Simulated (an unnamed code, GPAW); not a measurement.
# Photoemission of H-terminated Si(111) with 1 oxygen atom in back bonds of a 2×2 cell, part 2 of 4

What would XPS and angle-resolved spectra of H-terminated Si(111) with 1 oxygen atom in back bonds of a 2×2 cell look like?

The unnamed code and GPAW 26.7.0; DFT, PBE, plane-wave PAW, default files, scalar-relativistic (the session's first sound run).

So far, ionisation potential, lower face (eV): step 2 (relaxation) 4.73.

## Step 3: Bands by layer

The main run: bands along the zone's path, each state's share in the top and middle regions, the DOS and the planar potential. The cell holds 4 small cells, so the bands are unfolded.

Input file input.yaml:

```yaml
crystal:
  lattice:
    - [7.6791796437, 0.0, 0.0]
    - [3.8395898218, 6.6503646517, 0.0]
    - [0.0, 0.0, 24.1837769138]
  atoms:
    - { symbol: H, position: [0.080204822, -0.160409644, 0.7090310436] }
    - { symbol: H, position: [0.4989171118, 0.0021657765, 0.7043456272] }
    - { symbol: H, position: [-0.0039220518, 0.524466274, 0.7038895196] }
    - { symbol: H, position: [0.4794557779, 0.524466274, 0.7038895196] }
    - { symbol: O, position: [0.9081667526, 0.1836664948, 0.6646036618] }
    - { symbol: Si, position: [0.0301216784, -0.0602433568, 0.653478197] }
    - { symbol: Si, position: [0.4957992355, 0.008401529, 0.6422431311] }
    - { symbol: Si, position: [-0.0037766629, 0.5184667587, 0.6417915785] }
    - { symbol: Si, position: [0.4853099041, 0.5184667587, 0.6417915785] }
    - { symbol: Si, position: [0.8180780878, 0.3638438243, 0.6162143156] }
    - { symbol: Si, position: [0.3290866372, 0.3418267256, 0.6101450575] }
    - { symbol: Si, position: [0.8262123064, 0.8434589804, 0.6077747375] }
    - { symbol: Si, position: [0.3303287133, 0.8434589804, 0.6077747375] }
    - { symbol: Si, position: [0.8373458165, 0.325308367, 0.5168139558] }
    - { symbol: Si, position: [0.332685725, 0.33462855, 0.5126822463] }
    - { symbol: Si, position: [0.8319998665, 0.8340059672, 0.5111689977] }
    - { symbol: Si, position: [0.3339941663, 0.8340059672, 0.5111689977] }
    - { symbol: Si, position: [0.1660567546, 0.1678067888, 0.4797548487] }
    - { symbol: Si, position: [0.6661364566, 0.1678067888, 0.4797548487] }
    - { symbol: Si, position: [0.1664167162, 0.6671665677, 0.4794951271] }
    - { symbol: Si, position: [0.6700729281, 0.6598541438, 0.4805206358] }
    - { symbol: Si, position: [0.1666666665, 0.166666667, 0.382229501] }
    - { symbol: Si, position: [0.6666666665, 0.166666667, 0.382229501] }
    - { symbol: Si, position: [0.1666666665, 0.666666667, 0.382229501] }
    - { symbol: Si, position: [0.6666666665, 0.666666667, 0.382229501] }
    - { symbol: Si, position: [0.0, 0.0, 0.349821288] }
    - { symbol: Si, position: [0.5, 0.0, 0.349821288] }
    - { symbol: Si, position: [0.0, 0.5, 0.349821288] }
    - { symbol: Si, position: [0.5, 0.5, 0.349821288] }
    - { symbol: H, position: [0.0, 0.0, 0.289450239] }
    - { symbol: H, position: [0.5, 0.0, 0.289450239] }
    - { symbol: H, position: [0.0, 0.5, 0.289450239] }
    - { symbol: H, position: [0.5, 0.5, 0.289450239] }
kpoints:
  mp_grid: { grid: [3, 3, 1] }
scf:
  occupations: { method: fermi_dirac, width: 0.02 }
  n_extra_bands: 35
hamiltonian:
  xc: pbe
  pseudopotentials: { kind: paw }
output:
  forces: true
  write_potential: true
  volumetric_format: []
  dos:
    projected:
      site_lists:
        adsorbate: [0, 4, 1, 2, 3]
        layer_1: [5, 6, 7, 8]
        layer_2: [9, 10, 11, 12]
        layer_3: [13, 14, 15, 16]
        middle: [17, 18, 19, 20]
        other_layers: [21, 22, 23, 24, 25, 26, 27, 28, 29, 30, 31, 32]
    de: 0.05
    e_range: [-30, 12]
    method: { smearing: { sigma: 0.12, scheme: gaussian } }
  eigenstates:
    kpoints:
      - [0.33333333, -0.33333333, 0.0]
      - [0.25, -0.375, 0.0]
      - [0.16666667, -0.41666667, 0.0]
      - [0.08333333, -0.45833333, 0.0]
      - [0.0, 0.5, 0.0]
      - [-0.08333333, 0.45833333, 0.0]
      # [... 29 more points ...]
      - [0.25, 0.5, 0.0]
      - [0.29166667, -0.41666667, 0.0]
    e_range: [-8.0, 6.0]
    unfold:
      supercell_matrix: [[2, 0, 0], [0, 2, 0], [0, 0, 1]]
      layers:
        axis: 3
        edges: [0.12405, 0.42543, 0.42553, 0.575818, 0.575918, 0.874429]
efield:
  axis: 3
  dipole_correction: true
```

The run is started by

```
$ dft run input.yaml --threads 8 --pin off --max-ram 24576MiB --backend cpu --events-out ev --progress --plain --runs-dir out
```

Numbers of over 12 decimals in the logs are rounded to 6 here.

The log of the run:

```text
[...]
Crystal: 33 atoms, lattice volume = 1235.050 Å³
Basis set: ecut = 420 eV, 24063 PW (Γ), exchange–correlation on 108×108×324 points (8 copies of the dense FFT grid, shifted against one another)
Bands: 90, of which v1, the nominal top of the filled ones, is band 55 counted from 1 (54 counted from 0)
Symmetry: 2 space group operations
[...]
k-points: 4 of 9 (time reversal used)
[...]
SCF iter   1: F=—  HF=-15953.273882 eV  |F-HF|=—  |Δ(HF+E_count)|=         —  Δρ=2.20e-3  dr2=4.89e-1  ethr=1.77e-3  p=-0.084 e·Å  D=-1.23e-2 V/Å  ΔV_dip=0.30 eV  dr2_dipole=9.77e-6  V_vac-E_F(+/−)=4.12/3.83 eV  ⟨swp⟩=8.5  Hψ=2036  notcnv=0  defer=37
[...]
SCF iter   9: F=-15953.202047 eV  HF=-15953.202047 eV  |F-HF|=3.43e-9  |Δ(HF+E_count)|=   2.67e-7  Δρ=1.10e-6  dr2=3.15e-8  ethr=9.09e-11  p=-0.080 e·Å  D=-1.17e-2 V/Å  ΔV_dip=0.28 eV  dr2_dipole=3.13e-10  V_vac-E_F(+/−)=4.45/4.17 eV  ⟨swp⟩=23.5  Hψ=3774  notcnv=0
SCF 1 converged in 9 iterations: F = -15953.202047 eV  dr2 = 3.15e-8
[...]
NSCF: frozen V_eff on 37 k-points
efield: sawtooth ramp at fractional position 0.9492 (kept from the solve that this one continues, or follows in the run), width 0.1000; the density the first Hamiltonian is built on has a dipole p = -0.080 e·Å; the dipole correction subtracts the counter field D = -1.17e-2 V/Å, which shifts the + side's vacuum level by +0.28 eV against the − side's; the planar-averaged density in the ramp window peaks in size at 1.1e-6 e/Å³
[...]
SCF converged after 9 iterations
Free energy (F): -15953.202047 eV
[...]
Internal energy: -15953.202047 eV  (E = F + TS)
E sigma→0 (E₀):  -15953.202047 eV
Fermi energy:    0.115653 eV
Dipole field:    D = -0.011759 V/Å  (p = -0.080256 e·Å, saw-weighted, corrected)
Work function:   Φ+ = 4.4525 eV   Φ− = 4.1681 eV
[...]
--- Forces (eV/Å), atoms counted from 1 ---
  atom   1  H     -0.00000000     0.00101539     0.00065545
  atom   2  H     -0.00000000     0.00041047     0.00005586
  atom   3  H     -0.00063712     0.00096745     0.00076645
  atom   4  H      0.00063712     0.00096745     0.00076645
  atom   5  O     -0.00000000     0.00599419    -0.00226784
  atom   6  Si     0.00000000    -0.00482525     0.00005862
  atom   7  Si     0.00000000    -0.00134511    -0.00011028
  atom   8  Si    -0.00032852    -0.00122301    -0.00077824
  atom   9  Si     0.00032852    -0.00122301    -0.00077824
  atom  10  Si     0.00000000    -0.00254179     0.00523155
  atom  11  Si    -0.00000000     0.00037597    -0.00094865
  atom  12  Si    -0.00066197    -0.00007272     0.00096364
  atom  13  Si     0.00066197    -0.00007272     0.00096364
  atom  14  Si    -0.00000000     0.00120378     0.00008397
  atom  15  Si    -0.00000000     0.00040410    -0.00156448
  atom  16  Si    -0.00046944    -0.00019279    -0.00077132
  atom  17  Si     0.00046944    -0.00019279    -0.00077132
  atom  18  Si    -0.00179386    -0.00036588     0.00045659
  atom  19  Si     0.00179386    -0.00036588     0.00045659
  atom  20  Si    -0.00000000     0.00057020     0.00023422
  atom  21  Si     0.00000000    -0.00042928    -0.00156162
  atom  22  Si    -0.04086492     0.07424001    -0.09076431
  atom  23  Si     0.04086492     0.07424001    -0.09076431
  atom  24  Si     0.00000000    -0.00353154    -0.14683354
  atom  25  Si     0.00000000    -0.14651005     0.02981281
  atom  26  Si     0.00000000    -0.00650722     0.84992985
  atom  27  Si    -0.00000000     0.02893558     0.93221292
  atom  28  Si    -0.00568500    -0.00685134     0.80958075
  atom  29  Si     0.00568500    -0.00685134     0.80958075
  atom  30  H     -0.00000000     0.00166075    -0.77606954
  atom  31  H      0.00000000    -0.02166291    -0.76646826
  atom  32  H      0.00622462     0.00688933    -0.78063587
  atom  33  H     -0.00622462     0.00688933    -0.78063587
  max |Σ_I F_I| component: 8.64e-5 eV/Å
--- Band table (eV) ---
  k-point 0: bands = [... 51 lower, -1.0674, -0.8973, -0.5155, -0.4432, 0.6720, 0.7762, 0.8155, 1.1606, ... 31 higher]
  k-point 1: bands = [... 51 lower, -1.5760, -1.4740, -0.9873, -0.5005, 0.8656, 1.1870, 1.6077, 1.6248, ... 31 higher]
  k-point 2: bands = [... 51 lower, -1.6354, -1.4877, -1.2519, -0.8931, 0.9367, 1.4681, 1.5709, 1.7008, ... 31 higher]
  k-point 3: bands = [... 51 lower, -1.6903, -1.6541, -1.5824, -1.1583, 1.5709, 2.0376, 2.1052, 2.2107, ... 31 higher]
```

Elapsed: 1.9 min, on 8 threads of Arm Neoverse V2, shared host; peak memory 6.5 GiB.

This step gave:

```
Fermi energy                                   : 0.1157 eV
zero of energy                                 : valence-band maximum
share of occupied states in no projected shell : 0.0124 of the occupied states in the window
```

A(k,E), total over k along the path and E. Zero: valence-band maximum.

Ten even steps from '_' (0.0 eV⁻¹) to '@' (6.3 eV⁻¹), each cell a mean:
```
==--::========++**%%==--------**%%======::::::::....::======
..::--==**%%%%**==--##++--==**%%**==----====----::::----::..
____..::::::==++++****%%@@@@%%++------::::::------==--::____
::::..__....::==++****++++++++==--..::::..........--++--::::
++==========--::::--====--====------::----::....::--....--==
______________________::--::....::::::::--========--::....__
____________________________________..::::::::--::__________
____________________________________________________________
________________________::..________________________________
__________________..--++++++==::::__________________________
____________..::--==**##**##**++----::::......______________
______..::::::==++++++==::--++++++====--------::::..________
::::::....::==----==::______..----------========------::::::
::------==++==--==::__________..--::::::::::::::--------::::
::::--====::::--::______________..--::..::::::::::--====--::
======----==--::::::............::::::::::::::::::::--======
------::::..::..__________________..::..::::::::::::::::----
..........::........__________........::....................
______..::..............................::....______________
____..::......__..........................::..______________
----::......::::::..............::::......::::--------------
______....______________....____________..............______
```
Columns: k along the path (Å⁻¹) from 0 to 2.58; rows upwards: E (eV) from -7.14 to 4.91.

A(k,E), top over k along the path and E. Zero: valence-band maximum.

Ten even steps from '0' (0.02 eV⁻¹) to '9' (1.72 eV⁻¹), each cell a mean:
```
643334567976666896553333213456
245678665586446975445433334432
001223555568888644422344443210
221112345545555432221111244322
444443323333333322233222221234
111111100012332222223444322211
000000000000110000111111100000
000000000000000000000000000000
000000000000100000000000000000
000001000013542110000000000000
100000123479888643222211110011
111122345665346665433223321111
222123344531112434433444433222
233444445311001243344322233322
434332242111111124322334345544
555455532222222223333344444455
222222211011111111222222222222
444444332222112222244332334444
222233333333333333322222211222
112222111121111111222111121111
332212222211111222222222223333
110110000011111100112122211011
```
Columns: k along the path (Å⁻¹) from 0 to 2.58; rows upwards: E (eV) from -7.14 to 4.91.

A(k,E), middle over k along the path and E. Zero: valence-band maximum.

Ten even steps from '_' (0.02 eV⁻¹) to '@' (1.99 eV⁻¹), each cell a mean:
```
--::::++++++======**::........==**::::::::::::::..__..------
....::==**@@@@%%==--**--..::++##**++----========--::--::....
____..::::--==++******%%@@@@%%##======::::::::--==++----____
::::::....::--++**%%%%%%%%%%##++--::::::..........--%%++--::
##********++==------++++==++**++------====::....::==::::++##
......________________::----....--==::..::==++++++++--::....
____________________________________::--======++--__________
____________________________________________________________
______________________..::..________________________________
__________________::==**++**++--::__________________________
______________::==++**##%%%%**==::----::......______________
____..::------++******++--==**####++======--------::..______
------::..::++==--==::______..------====++============------
========****++--==::__________..--::------======++==========
::----==--::..--::______________..::....::--------++==----::
..::::::::::::::--::..........::::::....________....--::::..
====--::....--::__________________..--..........____..--====
....____..--..______________________..--..______________....
______..--..__________________________..::..________________
__..::--..______________________________..::..______________
++==--..__..::::::::..........::::::::......--======++++++++
______::::..____________..______________::::..::......______
```
Columns: k along the path (Å⁻¹) from 0 to 2.58; rows upwards: E (eV) from -7.14 to 4.91.

A(k,E), bottom over k along the path and E. Zero: valence-band maximum.

Values in eV⁻¹, 12 rows by 16 columns, each cell a mean:
```
0.89 0.96 1.48 1.54 1.25 1.39 0.81 1.00 1.85 1.15 0.92 0.64 0.54 0.38 0.94 0.95
0.25 0.33 0.38 0.79 1.33 1.55 2.03 1.82 0.92 0.59 0.43 0.49 0.60 0.88 0.80 0.24
0.66 0.56 0.54 0.53 0.55 0.79 0.89 0.90 0.82 0.68 0.74 0.69 0.58 0.69 0.45 0.67
0.04 0.04 0.04 0.03 0.03 0.05 0.13 0.08 0.06 0.26 0.40 0.56 0.68 0.35 0.09 0.04
0.01 0.02 0.02 0.02 0.03 0.10 0.48 0.29 0.07 0.04 0.03 0.04 0.04 0.02 0.02 0.01
0.02 0.02 0.04 0.13 0.54 1.17 1.38 1.42 0.89 0.49 0.26 0.12 0.08 0.04 0.03 0.03
0.16 0.25 0.33 0.76 0.93 0.85 0.33 0.50 0.95 0.78 0.89 0.89 0.84 0.58 0.26 0.16
0.56 0.62 1.08 0.76 0.72 0.13 0.06 0.06 0.37 0.64 0.37 0.47 0.53 0.79 0.72 0.55
1.35 1.32 0.85 0.74 0.31 0.27 0.26 0.26 0.27 0.52 0.75 0.75 0.78 0.82 1.20 1.36
0.25 0.16 0.17 0.22 0.15 0.14 0.11 0.13 0.14 0.17 0.22 0.15 0.13 0.12 0.14 0.24
0.07 0.23 0.40 0.38 0.35 0.36 0.39 0.37 0.36 0.39 0.41 0.28 0.07 0.07 0.07 0.06
0.45 0.41 0.39 0.31 0.29 0.29 0.27 0.28 0.29 0.28 0.36 0.48 0.55 0.53 0.47 0.46
```
Columns: k along the path (Å⁻¹) from 0 to 2.58; rows upwards: E (eV) from -7.14 to 4.91.

Peaks of A(k,E) at the labelled points: for each region the eleven nearest the zero at most, each over 6 % of that point's highest, less those above the energy where the solved bands run out; weight and spread sum the levels within three half widths or 0.3 eV, so near peaks share levels. Peaks of the spectral function, the first 40 of 132 rows:

```tsv
point	weight on	E (eV)	A (1/eV)	weight near the peak	rms spread of levels (eV)
K	total	-3.36	2.528	1.057	0.097
K	total	-3	2.498	1.091	0.109
K	total	-2.82	2.681	1.161	0.131
K	total	-2.26	3.358	1.615	0.115
K	total	-2.14	3.806	1.629	0.117
K	total	-1.56	0.623	0.108	0
K	total	-1.24	0.548	0.134	0.048
K	total	-0.72	0.617	0.139	0
K	total	2.02	1.398	0.292	0
K	total	2.52	6.012	2.353	0.107
K	total	3.12	1.272	0.422	0.143
K	top	-3.66	1.25	0.534	0.103
K	top	-3.6	1.277	0.639	0.138
K	top	-3	0.957	0.485	0.104
K	top	-2.82	1.273	0.51	0.121
K	top	-2.14	1.005	0.372	0.136
K	top	-1.56	0.265	0.048	0
K	top	-1.24	0.378	0.105	0.048
K	top	-0.72	0.465	0.11	0
K	top	2.02	0.535	0.119	0
K	top	2.52	1.478	0.589	0.104
K	top	3.12	0.345	0.122	0.144
K	middle	-3.98	0.495	0.164	0.104
K	middle	-3.88	0.498	0.191	0.139
K	middle	-3.36	0.525	0.166	0.097
K	middle	-3	0.835	0.368	0.112
K	middle	-2.8	0.876	0.397	0.137
K	middle	-2.26	1.681	0.829	0.11
K	middle	-2.14	1.995	0.823	0.107
K	middle	-1.56	0.285	0.053	0
K	middle	2.02	0.615	0.13	0
K	middle	2.52	2.738	1.036	0.105
K	middle	3.1	0.404	0.135	0.144
K	bottom	-4.34	0.889	0.196	0.017
K	bottom	-3.86	3.664	1.076	0.082
K	bottom	-3.5	1.364	0.563	0.121
K	bottom	-3.36	1.241	0.481	0.088
K	bottom	-3	0.705	0.237	0.11
K	bottom	-2.82	0.536	0.254	0.14
K	bottom	-2.28	1.149	0.439	0.107
```

The DOS has structure finer than the step of the table below, so its rows give means over 1 eV, whole bins alone (the curve runs from -21.9 to 4.68 eV). Peaks (eV: height): total -2.7: 23.9, 2.8: 20.8, 3.6: 23.7, 4.3: 34.6; Si 3p -2.7: 19.7, -1.6: 17.4, -1.2: 17.2, 4.3: 17.8; Si 3s -9.6: 8.40, -9.3: 8.28, -8.7: 6.08, -6.5: 7.33; H 1s -6.5: 1.72, -5.4: 1.85, -3.9: 3.54, -2.7: 2.34; O 2p -9.9: 0.808, -5.3: 1.66, -4.6: 3.25, -2.6: 0.689.

The DOS by E, zero at the valence-band maximum; means over each step; values in states/eV/cell:

```tsv
E (eV)	total	Si 3p	Si 3s	H 1s	O 2p	O 2s
-21	5.2e-5	0	0	0	0	3.8e-5
-20	2.00	0.301	0.193	0.00255	0.0284	1.46
-19	0	0	0	0	0	0
-18	0	0	0	0	0	0
-17	0	0	0	0	0	0
-16	0	0	0	0	0	0
-15	0	0	0	0	0	0
-14	0	0	0	0	0	0
-13	0	0	0	0	0	0
-12	0.0854	0.00488	0.0777	0.00204	5.9e-5	1.3e-4
-11	3.67	0.643	2.81	0.120	0.0660	0.00439
-10	7.34	1.72	4.97	0.288	0.302	0.00987
-9	8.92	2.45	5.76	0.391	0.240	0.0166
-8	6.01	1.77	3.37	0.512	0.282	0.0293
-7	6.89	2.91	3.08	0.600	0.209	0.0145
-6	9.23	4.41	3.36	0.860	0.445	0.0328
-5	7.88	3.48	1.46	1.07	1.72	0.0383
-4	12.6	8.71	1.07	1.97	0.644	0.00804
-3	15.8	12.8	0.851	1.50	0.390	0.0101
-2	17.2	15.4	0.671	0.607	0.362	0.0110
-1	10.5	9.33	0.245	0.419	0.336	0.0114
0	1.83	1.71	0.00772	0.00158	0.0598	0.00125
1	1.97	1.12	0.524	0.0404	0.00715	0.00350
2	10.3	5.69	2.61	0.356	0.0766	0.0461
3	18.0	10.2	3.29	0.913	0.0780	0.0438
4	24.4	13.6	2.78	1.10	0.0705	0.0315
```

This run's widths, added to any smearing of the DOS itself: Gaussian 0.35 eV, Lorentzian 0.1 eV. Table of intensity by binding energy, zero at the valence-band maximum; values in % of the maximum within 13 eV:

```tsv
binding energy (eV)	21.2 eV	40.8 eV	1486.7 eV	5950 eV	8047.8 eV
-1	0.398	0.349	0.389	0.206	0.189
0	5.80	6.33	4.98	1.64	1.32
1	29.4	26.5	26.6	10.3	8.79
2	38.0	33.3	42.7	18.7	16.4
3	45.8	32.1	36.4	17.1	15.2
4	54.9	34.3	34.3	19.6	18.2
5	63.3	58.6	28.5	21.2	20.5
6	31.7	27.9	54.2	48.8	48.3
7	21.5	18.4	45.4	42.6	42.4
8	24.8	22.0	57.7	55.1	54.8
9	21.3	20.7	83.2	82.9	82.8
10	25.1	27.0	71.8	70.9	70.8
11	5.63	6.67	35.4	35.8	35.8
12	-	0.387	1.64	1.63	1.63
13	-	0.171	0.527	0.503	0.500
14	-	0.114	0.314	0.291	0.288
15	-	0.0873	0.228	0.203	0.200
16	-	0.0752	0.193	0.162	0.159
17	-	0.0757	0.198	0.154	0.148
18	-	0.102	0.286	0.199	0.188
19	-	0.286	0.864	0.541	0.500
20	-	28.6	89.4	53.8	49.2
21	-	0.381	1.17	0.717	0.659
```

(Continued in part 3 of 4.)

[Logs are printed without paths, hosts, clocks, repeated set-up lines and the standing remarks that a program may print on its own settings, such as how far it seeks lower states.]

[Hosts, paths, dates, database ids (printed as entryN), source tags and the programs' standing remarks are cut or masked in the printed files.]

[Maps of the electrostatic potential energy from the unnamed code leave out the sawtooth potential of an applied field or a dipole correction, so their vacuum need not be flat; work functions include it.]
